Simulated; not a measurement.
All numbers below come from an electronic-structure code, DFT PBE, scalar-relativistic, plane waves, PAW. All cells share a 420 eV cutoff and Γ-centred k meshes spaced at most about 0.3 Å⁻¹ (about 0.25 or finer for metals, 2π included). No spin polarisation.

These are static total energies at zero pressure.

Compare these two cells of Zn3SnO, each relaxed at this level.

A.

```
Zn Sn O
1.0
    10.80961    0.00000    0.00000
     0.00000    3.09555    0.00000
     0.00000    0.00000    5.14007
Zn Sn O
6 2 2
Cartesian
  0.1360 1.5478 1.1971
  10.6736 1.5478 3.9429
  5.2688 1.5478 1.1971
  5.5408 1.5478 3.9429
  2.7024 0.0000 2.5176
  8.1072 0.0000 2.6225
  2.7024 1.5478 5.0555
  8.1072 1.5478 0.0846
  0.0000 0.0000 2.5700
  5.4048 0.0000 2.5700
```

B.

```
Zn Sn O
1.0
     4.88795    0.00000    0.00000
     0.00000    3.20195    0.00000
    -0.32033    0.00000    5.59618
Zn Sn O
3 1 1
Cartesian
  1.3247 1.6010 2.8715
  2.7387 0.0000 5.2632
  4.2250 0.0000 2.2707
  0.5781 1.6010 0.0305
  2.5229 0.0000 3.2188
```

Question: Which is lower in energy, and by how much?

Answer: B is lower, by 50 meV/atom. A has space group Pmma (No. 51), 17.2 Å³/atom and no gap on its mesh; B has space group Pm (No. 6), 17.5 Å³/atom and no gap. In A, Zn on a site of symmetry m has 2 O at 2.07 Å, 1 Zn at 2.41 Å, 1 Zn at 2.76 Å, 1 Sn at 2.87 Å, 1 Sn at 3.05 Å, 2 Zn at 3.10 Å, 2 Zn at 3.27 Å and 2 Zn at 3.53 Å; Sn is surrounded by 8 Zn at 2.87–3.05 Å and 2 Sn at 3.10 Å; around O lie 4 Zn at 2.07 Å and 2 Zn at 2.70 Å; 1 more site not described. In B, Zn on its first site has 2 O at 2.03 Å, 2 Zn at 2.62 Å and 2 Sn at 2.94–2.95 Å; Sn has 8 Zn at 2.91–3.02 Å and 2 Sn at 3.20 Å; around O lie 4 Zn at 1.95–2.06 Å; 2 more sites not described. Both come from invented guesses.

Cells relaxed within their symmetry can be saddle points.

The preference for B probably originates mainly at oxygen. In B the coordinates place O in a distorted tetrahedron of Zn, at 1.95–2.06 Å, much as in wurtzite ZnO. In A the four close Zn lie almost in a plane with O, and the two at 2.70 Å are too distant to bond strongly. Tetrahedral coordination suits the directional Zn 4s/4p–O 2p bonding and keeps the cations better separated. A also forces some Zn into contacts of 2.41 Å, shorter than in zinc metal, which may add repulsion. The tin surroundings are similar in the two cells and offer no equally clear reason for the ordering.

Both cells are best read as oxygen-poor metals: O draws charge mainly from Zn, while the remaining valence electrons occupy Zn–Sn s and p bands, consistent with the missing gap. The ordering doesn't show that B would survive against separation into ZnO, Zn and Sn, a plausible outcome since zinc and tin form no stable binary intermetallics.
